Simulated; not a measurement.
**H started midway between two neighbours in wurtzite GaN, 97 atoms, charge +1**

All numbers come from an electronic-structure code (PAW, plane waves, no spin–orbit coupling) at the single k point (¼, ¼, ¼) without its symmetry partners. The atoms were relaxed with PBEsol in a fixed cell; other functionals are single points on those atoms unless said otherwise. The valence top and gap of the host come from its small cell on a dense mesh, with the band extrema sought between the mesh points, lined up by the mean potential, PBEsol gap 1.87 eV, HSE06 gap 3.19 eV. The charge correction uses an assumed dielectric constant of 9.5.

Cell: a = 9.548 Å, b = 11.025 Å, c = 10.371 Å, α = 90.00°, β = 90.00°, γ = 90.00°.

Nearest atoms after relaxation, from the placed atom (for vacancies from the middle of the vacant sites): N at 1.05 Å, Ga at 2.04 Å, Ga at 2.06 Å, Ga at 2.12 Å, N at 2.25 Å, N at 2.29 Å, Ga at 2.71 Å, N at 2.76 Å.

Chemical potentials μ are those of reference phases of the elements at zero temperature by the same functional (the usual solids, diamond for C, grey Sn, and the molecules H2, N2, O2, F2, Cl2, Br2 and S8).

```tsv
functional	E(defect) − E(host) − Σ nμ + q·E_VBM (eV)	monopole (eV)	alignment (eV)	formation energy at E_F = VBM (eV)	moment (μB)	wall time, shared host
PBEsol	-0.13	0.21	-0.02	0.06	0 (no spin)	16 s on NVIDIA GB200 (relaxation)
HSE06	-0.68	0.21	-0.01	-0.48	0 (no spin)	36 s on NVIDIA GB200
```

HSE06 one-electron levels near the gap (the ten most localised at most), from the host's valence top, not corrected for the charge's images:

```csv
level (eV),spin,filling,atoms sharing it,element of the atom with most weight
-0.23,both,2.00,58.2,spread
-0.13,both,2.00,57.6,spread
```

All elements are taken at their own reference at once; growth conditions shift these energies, within the limits that competing phases set.

One k point and a cell of this size can leave errors of several tenths of an eV in such numbers.
